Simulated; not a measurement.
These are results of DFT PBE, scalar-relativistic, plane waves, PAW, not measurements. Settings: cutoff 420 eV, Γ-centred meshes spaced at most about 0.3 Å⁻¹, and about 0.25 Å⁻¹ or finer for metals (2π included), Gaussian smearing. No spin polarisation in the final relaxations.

These are static total energies at zero pressure.

Two forms of SnAs₂ were relaxed alike.

A.

```xyz
3
Lattice="3.0367 0.0000 0.0000 -1.5184 2.6299 0.0000 0.0000 0.0000 14.2027" Properties=species:S:1:pos:R:3 pbc="T T T"
Sn    1.5184    0.8766    7.1014
As    0.0000    0.0000    9.8173
As    0.0000    0.0000    4.3854
```

B.

```xyz
3
Lattice="0.0000 3.3732 3.3732 3.3732 0.0000 3.3732 3.3732 3.3732 0.0000" Properties=species:S:1:pos:R:3 pbc="T T T"
Sn    0.0000    0.0000    0.0000
As    1.6866    1.6866    1.6866
As    5.0599    5.0599    5.0599
```

Question: Which form is favoured at zero pressure, and by what margin per atom?

Answer: B is lower, by 101 meV/atom. A has space group P-6m2 (No. 187), 37.8 Å³/atom and no gap on its mesh; B has the fluorite type, space group Fm-3m (No. 225), 25.6 Å³/atom and no gap. Counting As atoms around Sn (those within 1.25 times the shortest such distance or 1.15 times the sum of covalent radii; the shortest distance is added where it is long for a bond), A has Sn 6 from 3.2 Å and B has Sn 8. Even the lower one lies +0.41 eV/atom against the reference forms of the elements (uncorrected), so neither is stable at this level. In A, around Sn lie 6 Sn at 3.04 Å and 6 As at 3.23 Å; around As lie 6 As at 3.04 Å and 3 Sn at 3.23 Å. In B, Sn is surrounded by 8 As at 2.92 Å; around As lie 4 Sn at 2.92 Å and 6 As at 3.37 Å. Both come from invented guesses. A third cell relaxed alike, in R-3m, lies 240 meV/atom below the lower of the two.

No dispersion correction is applied, so the spacing and binding between layers, chains or molecules are poorly described (P-6m2), and this can change margins and order among such cells. Cells relaxed within their symmetry can be saddle points.

Time and hardware: 3 of the runs behind this (PBE cell relaxation; inputs of 3 atoms) needed 40 to 99 s of wall time each, on one thread of Arm Neoverse V1. Launch command: `dft run input.yaml --threads 1 --pin off --max-ram 2560MiB --backend cpu --events-out ev --progress --plain --runs-dir out`. The hosts were shared with other jobs. The program was a development build.
